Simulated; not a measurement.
# SiTe2: how the settings move a single-point run, part 2 of 2

Aim: see which settings change the result for SiTe2, by how much, and at what cost. The cell is built on a prototype (3R-MoS2 type) and needn't be the phase found in nature.

Reference level DFT, HSE06, plane waves, PAW. Earlier steps stand in the parts before.

### Step 5. Variant: xc cam_b3lyp

Input file input.yaml:

```yaml
crystal:
  lattice:
    - [1.9286588714, 1.1135117186, 6.0412807703]
    - [-1.9286588714, 1.1135117186, 6.0412807703]
    - [0.0, -2.2270234371, 6.0412807703]
  atoms:
    - { symbol: Si, position: [-0.0012317406, -0.0012317406, -0.0012317406] }
    - { symbol: Te, position: [0.4308317628, 0.4308317628, 0.4308317628] }
    - { symbol: Te, position: [0.2370666445, 0.2370666445, 0.2370666445] }
kpoints:
  mp_grid: { grid: [4, 4, 4] }
hamiltonian:
  xc: cam_b3lyp
scf:
  occupations: { method: fermi_dirac, width: 0.02 }
  n_extra_bands: 4
output:
  forces: true
  stress: true
  eigenvalues: true
```

Launch:

```sh
$ dft run input.yaml --threads 4 --pin off --max-ram 3686MiB --backend cpu --events-out ev --progress --plain --runs-dir out
```

Standard output, shortened:

```text
Warning: output.stress: scf.convergence.dr2_threshold = 1e-7 eV (the SCF's general default) is looser than the 3e-10 eV advised for a printed stress (1e-10 eV for each atom of the cell: 3). What an SCF threshold leaves in a stress goes as its square root, and in the free energy as the [...]
Warning: output.stress: scf.exx.energy_threshold = 1e-6 eV is looser than the 3e-8 eV advised for a stress under a hybrid functional (1e-8 eV for each atom of the cell: 3). Every SCF of the exchange loop can meet its threshold on dr2 while the loop round them stops early: no threshold on [...]
Warning: RAYON_NUM_THREADS=4 ignored (pool sized by the plan → 4); use --threads N
[...]
scf.n_extra_bands = 4 over 18 filled bands (N_el = 36.0): the run solves 22 bands
[...]
Pseudopotentials: kind: paw
Pseudopotential: Si, paw, valence charge 4, recommended cutoff 420 eV (normal), Si.paw
Pseudopotential: Te, paw, valence charge 16, recommended cutoff 420 eV (normal), Te.paw
Functional definition: CAM-B3LYP
[...]
Crystal: 3 atoms, lattice volume = 77.845 Å³
[...]
Frozen-core exchange: fock
[...]
SCF iter   5: F=-14641.408072 eV  HF=-14641.408072 eV  |F-HF|=1.46e-11  |Δ(HF+E_count)|=  2.24e-10  Δρ=1.33e-7  dr2=3.78e-11  ethr=1.30e-12  ⟨swp⟩=3.6  Hψ=613  notcnv=0
[...]
hybrid outer 4: dexx = +2.918e-7 eV, tail = 1.94e-8 eV, Δε = 3.89e-4 eV (about 2.20e-5 eV left of the loop's levels), ΔF = 2.51e-4 eV/Å (tail 1.01e-4)
hybrid SCF converged: 4 outer / 37 inner (+9 warm-up), last move |dexx| = 2.92e-7 eV, tail = 1.94e-8 eV
Stability not checked: this state was not tested for a lower state beside it, because the functional holds exact exchange (a hybrid, or Hartree-Fock), whose exchange loop this test does not read (fock_operator; see scf.lower_state_search)
Free energy (F): -14641.408072 eV
Frozen-core exchange: fock
[...]
E sigma→0 (E₀):  -14641.407227 eV
Entropy (-TS):   -0.001690 eV (-0.563 meV/atom)
Fermi energy:    9.802128 eV
[...]
--- Forces (eV/Å), atoms counted from 1 ---
  atom   1  Si     0.00000000    -0.00000000    -0.06044231
  atom   2  Te    -0.00000000    -0.00000000    -0.01047667
  atom   3  Te     0.00000000     0.00000000     0.07091993
[...]
--- Stress (GPa, compression-positive) ---
        3.624775       0.000000       0.000000
        0.000000       3.624775      -0.000000
        0.000000      -0.000000       0.713265
  P = ⅓ Tr σ = 2.6543 GPa (26.543 kbar)
--- Band table (eV; the first three rows and the last of 13) ---
[... band rows left out ...]
[...]
```

Wall time 46 s (4 threads of Arm Neoverse N1, shared host); peak memory 1.3 GiB.

A change of functional puts the total energy on another scale; the pressure goes from 0.1 to 2.7 GPa and the largest force goes from 0.16 to 0.07 eV/Å. At this fixed cell a higher pressure means that this functional prefers a larger volume than the reference. Cost: 46 SCF cycles against 21, 46 s against 30 s.

### Step 6. Changing settings: exchange pbe, correlation pbe, coeff 0.5, omega 0.2078

Input file input.yaml:

```yaml
crystal:
  lattice:
    - [1.9286588714, 1.1135117186, 6.0412807703]
    - [-1.9286588714, 1.1135117186, 6.0412807703]
    - [0.0, -2.2270234371, 6.0412807703]
  atoms:
    - { symbol: Si, position: [-0.0012317406, -0.0012317406, -0.0012317406] }
    - { symbol: Te, position: [0.4308317628, 0.4308317628, 0.4308317628] }
    - { symbol: Te, position: [0.2370666445, 0.2370666445, 0.2370666445] }
kpoints:
  mp_grid: { grid: [4, 4, 4] }
hamiltonian:
  xc:
    exchange: pbe
    correlation: pbe
    exx: { coeff: 0.5, omega: 0.2078 }
scf:
  occupations: { method: fermi_dirac, width: 0.02 }
  n_extra_bands: 4
output:
  forces: true
  stress: true
  eigenvalues: true
```

Launch:

```sh
$ dft run input.yaml --threads 4 --pin off --max-ram 3686MiB --backend cpu --events-out ev --progress --plain --runs-dir out
```

Standard output, shortened:

```text
Warning: output.stress: scf.convergence.dr2_threshold = 1e-7 eV (the SCF's general default) is looser than the 3e-10 eV advised for a printed stress (1e-10 eV for each atom of the cell: 3). What an SCF threshold leaves in a stress goes as its square root, and in the free energy as the [...]
Warning: output.stress: scf.exx.energy_threshold = 1e-6 eV is looser than the 3e-8 eV advised for a stress under a hybrid functional (1e-8 eV for each atom of the cell: 3). Every SCF of the exchange loop can meet its threshold on dr2 while the loop round them stops early: no threshold on [...]
Warning: RAYON_NUM_THREADS=4 ignored (pool sized by the plan → 4); use --threads N
[...]
scf.n_extra_bands = 4 over 18 filled bands (N_el = 36.0): the run solves 22 bands
[...]
Pseudopotentials: kind: paw
Pseudopotential: Si, paw, valence charge 4, recommended cutoff 420 eV (normal), Si.paw
Pseudopotential: Te, paw, valence charge 16, recommended cutoff 420 eV (normal), Te.paw
Functional definition: unnamed
[...]
Crystal: 3 atoms, lattice volume = 77.845 Å³
[...]
Frozen-core exchange: fock
[...]
SCF iter   2: F=-14612.901645 eV  HF=-14612.901645 eV  |F-HF|=3.46e-11  |Δ(HF+E_count)|=   7.21e-9  Δρ=2.97e-7  dr2=5.80e-11  ethr=1.00e-12  ⟨swp⟩=4.0  Hψ=677  notcnv=0
[...]
hybrid outer 6: dexx = +2.895e-10 eV, tail = 5.71e-10 eV, Δε = 2.13e-5 eV (about 1.32e-5 eV left of the loop's levels), ΔF = 6.12e-5 eV/Å (tail 3.53e-4)
hybrid SCF converged: 6 outer / 47 inner (+8 warm-up), last move |dexx| = 2.89e-10 eV, tail = 5.71e-10 eV
Stability not checked: this state was not tested for a lower state beside it, because the functional holds exact exchange (a hybrid, or Hartree-Fock), whose exchange loop this test does not read (fock_operator; see scf.lower_state_search)
Free energy (F): -14612.901645 eV
Frozen-core exchange: fock
[...]
E sigma→0 (E₀):  -14612.900358 eV
Entropy (-TS):   -0.002573 eV (-0.858 meV/atom)
Fermi energy:    9.717862 eV
[...]
--- Forces (eV/Å), atoms counted from 1 ---
  atom   1  Si     0.00000000     0.00000000     0.10740786
  atom   2  Te     0.00000000    -0.00000000    -0.52969787
  atom   3  Te     0.00000000     0.00000000     0.42229984
[...]
--- Stress (GPa, compression-positive) ---
        0.219587       0.000000       0.000000
        0.000000       0.219587      -0.000000
        0.000000      -0.000000      -7.173497
  P = ⅓ Tr σ = -2.2448 GPa (-22.448 kbar)
--- Band table (eV; the first three rows and the last of 13) ---
[... band rows left out ...]
[...]
```

Wall time 49 s (4 threads of Arm Neoverse N1, shared host); peak memory 1.2 GiB.

Total energies don't compare across a change of functional; the pressure goes from 0.1 to -2.2 GPa and the largest force goes from 0.16 to 0.53 eV/Å. At this fixed cell a lower pressure means that this functional prefers a smaller volume than the reference. Cost: 55 SCF cycles against 21, 49 s against 30 s.

### Step 7. Variant: mp_grid.grid [3, 3, 3]

Input file input.yaml:

```yaml
crystal:
  lattice:
    - [1.9286588714, 1.1135117186, 6.0412807703]
    - [-1.9286588714, 1.1135117186, 6.0412807703]
    - [0.0, -2.2270234371, 6.0412807703]
  atoms:
    - { symbol: Si, position: [-0.0012317406, -0.0012317406, -0.0012317406] }
    - { symbol: Te, position: [0.4308317628, 0.4308317628, 0.4308317628] }
    - { symbol: Te, position: [0.2370666445, 0.2370666445, 0.2370666445] }
kpoints:
  mp_grid: { grid: [3, 3, 3] }
hamiltonian:
  xc: hse06
scf:
  occupations: { method: fermi_dirac, width: 0.02 }
  n_extra_bands: 4
output:
  forces: true
  stress: true
  eigenvalues: true
```

Launch:

```sh
$ dft run input.yaml --threads 4 --pin off --max-ram 3686MiB --backend cpu --events-out ev --progress --plain --runs-dir out
```

Standard output, shortened:

```text
Warning: output.stress: scf.convergence.dr2_threshold = 1e-7 eV (the SCF's general default) is looser than the 3e-10 eV advised for a printed stress (1e-10 eV for each atom of the cell: 3). What an SCF threshold leaves in a stress goes as its square root, and in the free energy as the [...]
Warning: output.stress: scf.exx.energy_threshold = 1e-6 eV is looser than the 3e-8 eV advised for a stress under a hybrid functional (1e-8 eV for each atom of the cell: 3). Every SCF of the exchange loop can meet its threshold on dr2 while the loop round them stops early: no threshold on [...]
Warning: RAYON_NUM_THREADS=4 ignored (pool sized by the plan → 4); use --threads N
[...]
scf.n_extra_bands = 4 over 18 filled bands (N_el = 36.0): the run solves 22 bands
[...]
Pseudopotentials: kind: paw
Pseudopotential: Si, paw, valence charge 4, recommended cutoff 420 eV (normal), Si.paw
Pseudopotential: Te, paw, valence charge 16, recommended cutoff 420 eV (normal), Te.paw
Functional definition: HSE06
[...]
Crystal: 3 atoms, lattice volume = 77.845 Å³
[...]
exact exchange: an outer loop of this run ended on a state whose frontier levels can be filled otherwise, and a further loop was made from that state with electrons moved between them. It converged no lower than the two loops' stops tell apart, in 12 SCF iterations, so its state is not used
hybrid SCF converged: 2 outer / 20 inner (+9 warm-up), last move |dexx| = 2.72e-6 eV, tail = 1.40e-8 eV
Stability not checked: this state was not tested for a lower state beside it, because the functional holds exact exchange (a hybrid, or Hartree-Fock), whose exchange loop this test does not read (fock_operator; see scf.lower_state_search)
Free energy (F): -14603.588433 eV
Frozen-core exchange: fock
[...]
E sigma→0 (E₀):  -14603.586202 eV
Entropy (-TS):   -0.004463 eV (-1.488 meV/atom)
Fermi energy:    9.427392 eV
[...]
--- Forces (eV/Å), atoms counted from 1 ---
  atom   1  Si    -0.00000000    -0.00000000    -0.20098594
  atom   2  Te     0.00000000     0.00000000     0.02778303
  atom   3  Te     0.00000000     0.00000000     0.17321905
[...]
--- Stress (GPa, compression-positive) ---
        2.694316       0.000000       0.000000
        0.000000       2.694316      -0.000000
       -0.000000      -0.000000      -3.837061
  P = ⅓ Tr σ = 0.5172 GPa (5.172 kbar)
--- Band table (eV; the first three rows and the last of 6) ---
[... band rows left out ...]
[...]
```

It took 38 s on 4 threads of Arm Neoverse N1, shared host; peak memory 0.69 GiB.

Changing the k-point mesh moves the energy by +59.5 meV/atom, and the pressure goes from 0.1 to 0.5 GPa and the largest force goes from 0.16 to 0.20 eV/Å. The energy is not variational in the mesh, so the sign tells nothing.

### Step 8. All runs together

What follows sums up all 2 parts.

| run | ending | energy change | pressure (GPa) | gap (eV) | force (eV/Å) | cycles | time |
| --- | --- | --- | --- | --- | --- | --- | --- |
| reference | converged | 0 | 0.1 | 0.00 | 0.16 | 21 | 30 s |
| 1: exchange pbe, correlation pbe, coeff 0.4, omega 0.2078 | converged | not comparable | -1.1 | 0.00 | 0.30 | 25 | 34 s |
| 2: exchange pbe, correlation pbe, coeff 0.15, omega 0.3 | converged | not comparable | 1.2 | 0.00 | 0.03 | 20 | 28 s |
| 3: xc cam_b3lyp | converged | not comparable | 2.7 | 0.00 | 0.07 | 46 | 46 s |
| 4: exchange pbe, correlation pbe, coeff 0.5, omega 0.2078 | converged | not comparable | -2.2 | 0.00 | 0.53 | 55 | 49 s |
| 5: mp_grid.grid [3, 3, 3] | converged | +59.5 meV/atom | 0.5 | 0.00 | 0.20 | 56 | 38 s |

Residual by cycle in the longest SCF loop of each run; runs are numbered as in the table. The quantity is the density residual dr2, in eV.

```csv
cycle,reference,run 1,run 2,run 3,run 4,run 5
1,0.00871,0.00786,0.00938,9.5e-5,7.6e-6,3.9e-6
2,0.00118,0.00111,0.00124,7.3e-5,6.9e-6,2.6e-6
4,1.0e-5,9.7e-6,1.0e-5,9.4e-6,2.6e-6,6.7e-8
5,7.9e-7,7.2e-7,8.3e-7,6.4e-6,2.1e-7,2.2e-8
7,1.9e-9,1.8e-9,2.2e-9,6.3e-6,1.3e-7,3.8e-9
8,2.1e-10,1.7e-10,2.4e-10,3.1e-6,3.2e-8,2.2e-9
10,-,-,-,2.7e-6,8.9e-9,3.4e-11
11,-,-,-,1.7e-6,6.6e-9,1.3e-11
13,-,-,-,1.0e-6,-,-
14,-,-,-,1.3e-8,-,-
16,-,-,-,1.6e-9,-,-
17,-,-,-,1.6e-10,-,-
```

«mp_grid.grid [3, 3, 3]» moves the energy by +59.5 meV/atom.
